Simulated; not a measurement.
Method: DFT PBE, scalar-relativistic, plane waves, PAW. Settings: cutoff 420 eV, Γ-centred meshes spaced at most about 0.3 Å⁻¹ (2π included), Gaussian smearing. No spin polarisation in the final relaxations.

Temperature and zero-point effects are left out. All come from trial cells, and lower structures may exist.

Task: Order these relaxed structures of CdCl2 by energy, lowest first, with the energy over the lowest of them.
A.

Space group P6_222 (No. 180). a = 7.351 Å, b = 7.351 Å, c = 8.595 Å, α = 90.00°, β = 90.00°, γ = 120.00°
| atom | site | symmetry | x | y | z |
| --- | --- | --- | --- | --- | --- |
| Cd | 3d | 222 | 0.0000 | 0.5000 | 0.1667 |
| Cl | 6i | ..2 | 0.8212 | 0.6424 | 0.0000 |

B.

Space group P1 (No. 1). a = 6.631 Å, b = 6.669 Å, c = 7.912 Å, α = 90.00°, β = 89.95°, γ = 60.59°
```json
{"atom": "Cd", "site": "1a", "symmetry": "1", "x": "0.0009", "y": "0.5555", "z": "0.3557"}
{"atom": "Cd", "site": "1a", "symmetry": "1", "x": "0.5550", "y": "0.4458", "z": "0.6906"}
{"atom": "Cd", "site": "1a", "symmetry": "1", "x": "0.4428", "y": "0.9998", "z": "0.0240"}
{"atom": "Cl", "site": "1a", "symmetry": "1", "x": "0.9538", "y": "0.3798", "z": "0.6219"}
{"atom": "Cl", "site": "1a", "symmetry": "1", "x": "0.3323", "y": "0.6246", "z": "0.4260"}
{"atom": "Cl", "site": "1a", "symmetry": "1", "x": "0.6809", "y": "0.9521", "z": "0.2813"}
{"atom": "Cl", "site": "1a", "symmetry": "1", "x": "0.0439", "y": "0.3182", "z": "0.0997"}
{"atom": "Cl", "site": "1a", "symmetry": "1", "x": "0.3664", "y": "0.6754", "z": "0.9505"}
{"atom": "Cl", "site": "1a", "symmetry": "1", "x": "0.6240", "y": "0.0489", "z": "0.7611"}
```

Result: B (0 meV/atom), A (56 meV/atom). Forms: B P1; A P6_222. Counting Cl atoms around Cd (those within 1.25 times the shortest such distance or 1.15 times the sum of covalent radii): B has Cd 4; A has Cd 4.

Cells relaxed within their symmetry can be saddle points. The P1 cell of CdCl2 came from shaking the P6_222 one. The part of the Crystallography Open Database at hand lists CdCl2 in space group No. 166, which no cell shown has. Some types were kept out of the candidates beforehand, so the set may lack a known form.

Of two of the runs behind this (PBE cell relaxation; inputs of 9 atoms), the shorter took 69 s of wall time and the longer 3 min, on one thread of Intel Xeon Platinum 8488C (Sapphire Rapids). Launch command: `dft run input.yaml --threads 1 --pin off --max-ram 2560MiB --backend cpu --events-out ev --progress --plain --runs-dir out`. The hosts were shared with other jobs. The program was a development build.
